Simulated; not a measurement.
# ZnSeS: rattling a relaxed structure

It was reached by relaxing an invented guess, and it needn't be the stable form of this composition.

Computed with DFT PBE, scalar-relativistic, plane waves, PAW. Plane waves to 420 eV, a k mesh through Γ of 12×12×10 on the computed 3-atom cell and Gaussian smearing (0.10 eV); no spin polarisation.

The cell below (3 atoms, space group P3m1 (No. 156)) is relaxed within its symmetry.

```
CELL_PARAMETERS angstrom
3.72410 0.00000 0.00000
-1.86205 3.22517 0.00000
0.00000 0.00000 4.70230
ATOMIC_POSITIONS crystal
Zn 0.33333 0.66667 0.98141
Se 0.66667 0.33333 0.29583
S 0.00000 0.00000 0.72276
```

For the test a repeat of it with 6 atoms (edges 3.72, 4.70, 6.45 Å) was strained at random (σ = 1.5 % a component), the atoms were moved at random (σ = 0.05 Å), and all was relaxed again on a coarse 6×6×4 mesh (in the run’s order of axes) with 0.20 eV smearing, with no symmetry imposed.

Weakly bound directions are ill-defined at this level, which has no dispersion term. The cell is a metal run without spin; a magnetic state may lie lower.

Question: Does it come back?

Answer: It doesn't return. The energy falls by 218 meV/atom on that mesh, the volume changes by 15.1 %, and the end has space group Cm (No. 8) at a loose tolerance. Relaxed again on a 10×8×6 mesh with 0.10 eV smearing, the new structure lies 220 meV/atom below the first (mesh in the axes of the run's cell; the cell below is made exact in the group named). Space group P1 (No. 1), triclinic, a = 3.933 Å, b = 5.257 Å, c = 6.688 Å, α = 110.1°, β = 90.0°, γ = 90.7°. Zn on its first site has 3 S at 2.56–2.61 Å and 3 Se at 2.62–2.64 Å; Zn on its second site has 3 S at 2.55–2.59 Å and 3 Se at 2.63–2.66 Å; Se on its first site has 1 S at 2.27 Å and 3 Zn at 2.62–2.66 Å; S on its first site is surrounded by 1 Se at 2.27 Å and 3 Zn at 2.55–2.61 Å; 2 more sites not described.

```
Zn Se S
1.0
     3.93338    0.00000    0.00000
    -0.06478    5.25627    0.00000
    -0.00507   -2.29595    6.28171
Zn Se S
2 2 2
Direct
  0.00077 0.33864 0.33254
  0.50034 0.84196 0.82913
  0.49732 0.98587 0.25166
  0.99712 0.48683 0.75241
  0.00226 0.17336 0.91703
  0.50220 0.67335 0.41723
```

Wall time of the runs, where recorded: PBE single point (6 atoms), 12 s; PBE cell relaxation (3 runs, 3 to 6 atoms), 42 s to 5.7 min each. They ran on one thread of Intel Xeon Gold 6455B (Sapphire Rapids). Launch command: `dft run input.yaml --threads 1 --pin off --max-ram 2560MiB --backend cpu --events-out ev --progress --plain --runs-dir out`. This isn't a like-for-like benchmark. The hosts were shared with other jobs. The program was a development build.
